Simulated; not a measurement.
Computed with an electronic-structure code, DFT PBE, scalar-relativistic, plane waves, PAW. Settings: cutoff 420 eV, Γ-centred meshes spaced at most about 0.3 Å⁻¹, and about 0.25 Å⁻¹ or finer for metals (2π included), Gaussian smearing. Spin is collinear.

Temperature and zero-point effects are left out.

Compare these two cells of GdSbTe3, each relaxed at this level.

A. (parallel moments up to 6.8 μB)

Space group P4mm (No. 99). a = 5.352 Å, b = 5.352 Å, c = 7.150 Å, α = 90.00°, β = 90.00°, γ = 90.00°
```tsv
atom	site	symmetry	x	y	z
Gd	1a	4mm	0.0000	0.0000	0.2195
Sb	1b	4mm	0.5000	0.5000	0.6307
Te	1b	4mm	0.5000	0.5000	0.0324
Te	2c	2mm.	0.0000	0.5000	0.4427
```

B. (parallel moments up to 6.7 μB)

Space group Pm-3m (No. 221). a = 5.698 Å, b = 5.698 Å, c = 5.698 Å, α = 90.00°, β = 90.00°, γ = 90.00°
| atom | site | symmetry | x | y | z |
| --- | --- | --- | --- | --- | --- |
| Gd | 1a | m-3m | 0.0000 | 0.0000 | 0.0000 |
| Sb | 1b | m-3m | 0.5000 | 0.5000 | 0.5000 |
| Te | 3c | 4/mm.m | 0.0000 | 0.5000 | 0.5000 |

Question: Which is lower in energy, and by how much?

Answer: A is lower, by 0.36 eV/atom. A has space group P4mm (No. 99), 41.0 Å³/atom and no gap on its mesh; B has the cubic perovskite type, space group Pm-3m (No. 221), 37.0 Å³/atom and no gap. Counting Te atoms around Gd and Sb (those within 1.25 times the shortest such distance or 1.15 times the sum of covalent radii; the shortest distance is added where it is long for a bond), A has Gd 4, Sb 5 and B has Gd 12 from 4.0 Å, Sb 6. The lower one is the more open, so pressure narrows the difference. In A, Gd is surrounded by 4 Te at 3.12 Å; Sb is surrounded by 5 Te at 2.87–2.99 Å; around Te on a site of symmetry 4mm lies 1 Sb at 2.87 Å; 1 more site not described. In B, around Gd lie 12 Te at 4.03 Å; Sb has 6 Te at 2.85 Å; around Te lie 2 Sb at 2.85 Å, 4 Gd at 4.03 Å and 8 Te at 4.03 Å. Both come from invented guesses.

Spin–orbit coupling, which can matter for Sb and Te, is left out. In such compounds of Gd a zero gap at this level may well be an artefact, since no Hubbard U is applied. Another magnetic order may lie lower. Cells relaxed within their symmetry can be saddle points.
